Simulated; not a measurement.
# AgAu (Fm-3m): convergence with k mesh

Aim: find how far k mesh must go before the results for AgAu settle, at PBEsol. This setting moves, with any that are tied to it; all else stays.

Everything below comes from runs of the program. Logs are shortened: lines on timing, memory, paths and dates and some standing lists are left out, and cuts for length are marked.

### 1 The structure

Symmetry: Fm-3m, No. 225, cubic system. Conventional cell: a = 5.168 Å, b = 5.168 Å, c = 5.168 Å, α = 90.00°, β = 90.00°, γ = 90.00°. Ag (site symmetry m-3m) has 6 Au at 2.58 Å as nearest neighbours. Around Au (site symmetry m-3m) lie 6 Ag at 2.58 Å.

The cell was built by a generator and needn't be a form met in nature.

### 2 With k mesh 3 × 3 × 3

input.yaml

```yaml
crystal:
  lattice:
    - [0.0, 2.58377713, 2.58377713]
    - [2.58377713, 0.0, 2.58377713]
    - [2.58377713, 2.58377713, 0.0]
  atoms:
    - { symbol: Ag, position: [0.5, 0.5, 0.5] }
    - { symbol: Au, position: [0.0, 0.0, 0.0] }
hamiltonian:
  xc: pbesol
  pseudopotentials: { kind: paw_fr }
magnetization:
  noncollinear: true
  spin_orbit: true
kpoints:
  mp_grid: { grid: [3, 3, 3] }
scf:
  occupations: { method: fermi_dirac, width: 0.1 }
output:
  forces: true
  stress: true
  eigenvalues: true
```

Potentials or basis: built-in PAW.

Started as:

```console
> dft run input.yaml --threads 2 --pin off --max-ram 5632MiB --backend cpu --events-out ev --progress --plain --runs-dir out
```

Run time: 1 s. Hardware: 2 threads of Arm Neoverse V2, shared host; peak memory 0.37 GiB.

Results:

- Free energy: -20567.6522 eV
- Pressure: 18.2 GPa
- Band gap on the k mesh: 2.21 eV, indirect (least direct gap 2.78 eV)

### 3 With k mesh 4 × 4 × 4

Edit input.yaml of step 2 so:

```diff
@@ -15,3 +15,3 @@
 kpoints:
-  mp_grid: { grid: [3, 3, 3] }
+  mp_grid: { grid: [4, 4, 4] }
 scf:
```

Potentials or basis: built-in PAW.

Started as:

```console
> dft run input.yaml --threads 2 --pin off --max-ram 5632MiB --backend cpu --events-out ev --progress --plain --runs-dir out
```

It took 1.4 s on 2 threads of Arm Neoverse V2, shared host; peak memory 0.37 GiB.

What came out:

| Quantity | Value |
| --- | --- |
| Free energy | -20567.6412 eV |
| Pressure | 18.0 GPa |
| Band gap on the k mesh | none (metal or under the smearing width) |

### 4 With k mesh 5 × 5 × 5

Edit input.yaml of step 3 so:

```diff
@@ -15,3 +15,3 @@
 kpoints:
-  mp_grid: { grid: [4, 4, 4] }
+  mp_grid: { grid: [5, 5, 5] }
 scf:
```

Started as:

```console
> dft run input.yaml --threads 2 --pin off --max-ram 5632MiB --backend cpu --events-out ev --progress --plain --runs-dir out
```

It took 1.5 s on 2 threads of Arm Neoverse V2, shared host; peak memory 0.38 GiB.

Results:

```yaml
Free_energy: -20567.5121 eV
Pressure: 18.0 GPa
```

### 5 With k mesh 7 × 7 × 7

Edit input.yaml of step 4 so:

```diff
@@ -15,3 +15,3 @@
 kpoints:
-  mp_grid: { grid: [5, 5, 5] }
+  mp_grid: { grid: [7, 7, 7] }
 scf:
```

Started as:

```console
> dft run input.yaml --threads 2 --pin off --max-ram 5632MiB --backend cpu --events-out ev --progress --plain --runs-dir out
```

Run time: 2.3 s. Hardware: 2 threads of Arm Neoverse V2, shared host; peak memory 0.41 GiB.

Results:

- Free energy: -20567.5563 eV
- Pressure: 17.9 GPa
- Band gap on the k mesh: none (metal or under the smearing width)

### 6 With k mesh 8 × 8 × 8

Edit input.yaml of step 5 so:

```diff
@@ -15,3 +15,3 @@
 kpoints:
-  mp_grid: { grid: [7, 7, 7] }
+  mp_grid: { grid: [8, 8, 8] }
 scf:
```

Potentials or basis: built-in PAW.

Started as:

```console
> dft run input.yaml --threads 2 --pin off --max-ram 5632MiB --backend cpu --events-out ev --progress --plain --runs-dir out
```

Wall time 3.1 s (2 threads of Arm Neoverse V2, shared host); peak memory 0.44 GiB.

Results (log left out):

```yaml
Free_energy: -20567.5539 eV
Pressure: 17.9 GPa
Band_gap_on_the_k_mesh: none (metal or under the smearing width)
```

### 7 With k mesh 10 × 10 × 10

Edit input.yaml of step 6 so:

```diff
@@ -15,3 +15,3 @@
 kpoints:
-  mp_grid: { grid: [8, 8, 8] }
+  mp_grid: { grid: [10, 10, 10] }
 scf:
```

Started as:

```console
> dft run input.yaml --threads 2 --pin off --max-ram 5632MiB --backend cpu --events-out ev --progress --plain --runs-dir out
```

Run time: 4.5 s. Hardware: 2 threads of Arm Neoverse V2, shared host; peak memory 0.47 GiB.

The run converged. Its results:

- Free energy: -20567.5571 eV
- Pressure: 17.8 GPa
- Band gap on the k mesh: none (metal or under the smearing width)

### 8 With k mesh 12 × 12 × 12

Edit input.yaml of step 7 so:

```diff
@@ -15,3 +15,3 @@
 kpoints:
-  mp_grid: { grid: [10, 10, 10] }
+  mp_grid: { grid: [12, 12, 12] }
 scf:
```

Started as:

```console
> dft run input.yaml --threads 2 --pin off --max-ram 5632MiB --backend cpu --events-out ev --progress --plain --runs-dir out
```

Wall time 6.6 s (2 threads of Arm Neoverse V2, shared host); peak memory 0.51 GiB.

It converged, with:

| Property | Result |
| --- | --- |
| Free energy | -20567.5579 eV |
| Pressure | 17.9 GPa |
| Band gap on the k mesh | none (metal or under the smearing width) |

### 9 With k mesh 15 × 15 × 15

Edit input.yaml of step 8 so:

```diff
@@ -15,3 +15,3 @@
 kpoints:
-  mp_grid: { grid: [12, 12, 12] }
+  mp_grid: { grid: [15, 15, 15] }
 scf:
```

Potentials or basis: built-in PAW.

Started as:

```console
> dft run input.yaml --threads 2 --pin off --max-ram 5632MiB --backend cpu --events-out ev --progress --plain --runs-dir out
```

What it wrote:

```text
Warning: RAYON_NUM_THREADS=2 ignored (pool sized by the plan → 2); use --threads N
Engine: dft, aarch64-unknown-linux-gnu
Pseudopotentials: kind: paw_fr
Pseudopotential: Ag, paw_fr, valence charge 19, recommended cutoff 420 eV (normal), Ag.paw#standard-fr
Pseudopotential: Au, paw_fr, valence charge 19, recommended cutoff 420 eV (normal), Au.paw#standard-fr
Functional definition: PBEsol
  exchange = pbesol_x
  correlation = pbesol_c
non-collinear run that drives no moment, with spin-orbit: no starting moment large enough to seed its density (crystal.atoms[].spin), no starting occupations that ask for one, no magnetisation constraint and no magnetic field, so the semilocal B_xc is pinned to zero
Crystal: 2 atoms, lattice volume = 34.498 Å³
Basis set: ecut = 420 eV, 645 PW (Γ), exchange–correlation on 50×50×50 points (8 copies of the dense FFT grid, shifted against one another)
Bands: 46, of which v1, the nominal top of the filled ones, is band 38 counted from 1 (37 counted from 0)
Symmetry: 48 space group operations + 48 with time reversal
Magnetic group: BNS 225.117 (UNI 1619), of the structure as read, at distance tolerance 3.3e-5 Å
k-points: 120 of 3375
Projection manifold: j_resolved (fully-relativistic pseudo-atomic orbitals)
[... 32 lines left out ...]
Entropy (-TS):   -0.015629 eV (-7.815 meV/atom)
Fermi energy:    18.162497 eV
--- Per-component energies (eV) ---
  E_band       = -471.552942
  E_kinetic    = 1137.652629
  E_local      = -4127.508501  (includes V_loc(G=0)·N_el)
  E_nonlocal   = 144.291126
  E_hartree    = 1827.286760
  E_xc         = -412.574083
  E_vxc        = -512.055979  (∫ρ·V_xc dr)
  E_paw        = -13429.004533  (= ΣΔE_a)
  E_vpaw       = -768.504462  (= ΣTr[D̂ρ^β])
  E_aug_tail   = 0.001547  (compensation charges beyond the density's cutoff)
  E_ewald      = -5708.326745
  E_core_change = 0.639851  (= ΣΔE_core)
  E_smearing   = -0.015629  (= −TS)
  E_closure    = -0.000000  (closes the sum)
  Σ components = -20567.557577   (vs F -20567.557577, Δ=0.00e0)
--- Forces (eV/Å), atoms counted from 1 ---
  atom   1  Ag     0.00000000    -0.00000000    -0.00000000
  atom   2  Au    -0.00000000     0.00000000    -0.00000000
  max |Σ_I F_I| component: 8.05e-29 eV/Å
--- Stress (GPa, compression-positive) ---
       17.867251       0.000000       0.000000
       -0.000000      17.867251       0.000000
        0.000000      -0.000000      17.867251
  P = ⅓ Tr σ = 17.8673 GPa (178.673 kbar)
--- Band table (eV; the first three rows and the last of 120) ---
  k-point 0: bands = ["-86.7784", "-86.7784", "-73.5396", "-73.5396", "-50.5564", "-50.5564", "-40.6111", "-40.6111", "-35.5057", "-35.5057", "-35.5057", "-35.5057", "-33.9535", "-33.9535", "-33.9535", "-33.9535", "9.7328", "9.7328", "11.3617", "11.3617", "11.3617", "11.3617", "12.0521", "12.0521", "12.0521", "12.0521", "12.5366", "12.5366", "15.9778", "15.9778", "15.9778", "15.9778", "16.7826", "16.7826", "17.7249", "17.7249", "17.7249", "17.7249", "26.1441", "26.1441", "28.1837", "28.1837", "28.3992", "28.3992", "28.3992", "28.3992"]
  k-point 1: bands = ["-86.7784", "-86.7784", "-73.5396", "-73.5396", "-50.5564", "-50.5564", "-40.6113", "-40.6113", "-35.5053", "-35.5053", "-35.5051", "-35.5051", "-33.9549", "-33.9549", "-33.9545", "-33.9545", "9.8249", "9.8249", "11.4025", "11.4025", "11.4037", "11.4037", "12.0749", "12.0749", "12.0930", "12.0930", "12.5701", "12.5701", "15.9323", "15.9323", "15.9420", "15.9420", "16.7414", "16.7414", "17.5964", "17.5964", "17.6207", "17.6207", "26.0102", "26.0102", "27.9669", "27.9669", "28.3097", "28.3097", "28.4810", "28.4810"]
  k-point 2: bands = ["-86.7784", "-86.7784", "-73.5395", "-73.5395", "-50.5565", "-50.5565", "-40.6118", "-40.6118", "-35.5042", "-35.5042", "-35.5033", "-35.5033", "-33.9586", "-33.9586", "-33.9573", "-33.9573", "10.0976", "10.0976", "11.5240", "11.5240", "11.5287", "11.5287", "12.1398", "12.1398", "12.2131", "12.2131", "12.6751", "12.6751", "15.8005", "15.8005", "15.8338", "15.8338", "16.6204", "16.6204", "17.2410", "17.2410", "17.3292", "17.3292", "25.1583", "25.1583", "27.6247", "27.6247", "28.6048", "28.6048", "28.7008", "28.7008"]
  k-point 119: bands = ["-86.7781", "-86.7781", "-73.5392", "-73.5392", "-50.5584", "-50.5584", "-40.6187", "-40.6187", "-35.5052", "-35.5052", "-35.5037", "-35.5037", "-33.9697", "-33.9697", "-33.9671", "-33.9671", "12.0067", "12.0067", "12.1860", "12.1860", "12.3567", "12.3567", "12.6138", "12.6138", "13.9274", "13.9274", "14.3849", "14.3849", "14.4260", "14.4260", "15.0891", "15.0891", "15.6606", "15.6606", "15.9108", "15.9108", "19.3014", "19.3014", "19.7015", "19.7015", "20.7860", "20.7860", "22.3321", "22.3321", "31.8423", "31.8423"]
```

Run time: 11 s. Hardware: 2 threads of Arm Neoverse V2, shared host; peak memory 0.59 GiB.

Results:

- Free energy: -20567.5576 eV
- Pressure: 17.9 GPa
- Band gap on the k mesh: none (metal or under the smearing width)

### 10 The series at a glance

```csv
k mesh,"energy less the tightest run, at zero smearing (meV/atom)",pressure (GPa),gap on the mesh (eV),SCF cycles,CPU time (s),peak memory (GiB)
3 × 3 × 3,-51.23,18.23,2.213,8,1.8,0.37
4 × 4 × 4,-40.29,18.04,0.000,8,2.5,0.37
5 × 5 × 5,28.46,17.97,-,8,2.7,0.38
7 × 7 × 7,0.74,17.88,0.000,8,4.4,0.41
8 × 8 × 8,3.57,17.93,0.000,9,5.8,0.44
10 × 10 × 10,-0.03,17.81,0.000,9,8.8,0.47
12 × 12 × 12,0.17,17.87,0.000,9,13,0.51
15 × 15 × 15,0.00,17.87,0.000,9,21,0.59
```

Against the tightest run, the energy stays within 1 meV/atom from 10 × 10 × 10 on; the pressure stays within 0.1 GPa from 7 × 7 × 7 on; the gap on the mesh stays within 0.01 eV from 7 × 7 × 7 on. Meshes of other sizes hit other points, so gaps and Fermi surfaces needn't settle smoothly. The tightest run that finished is the yardstick and may itself not be fully converged.

Caveats: so large a pressure means that the cell lies far from this level's equilibrium, or that cutoff or potentials fall short; the PAW data sets come from PBE, with cores solved anew for the run's functional, which leaves a small shift of forces and pressure.
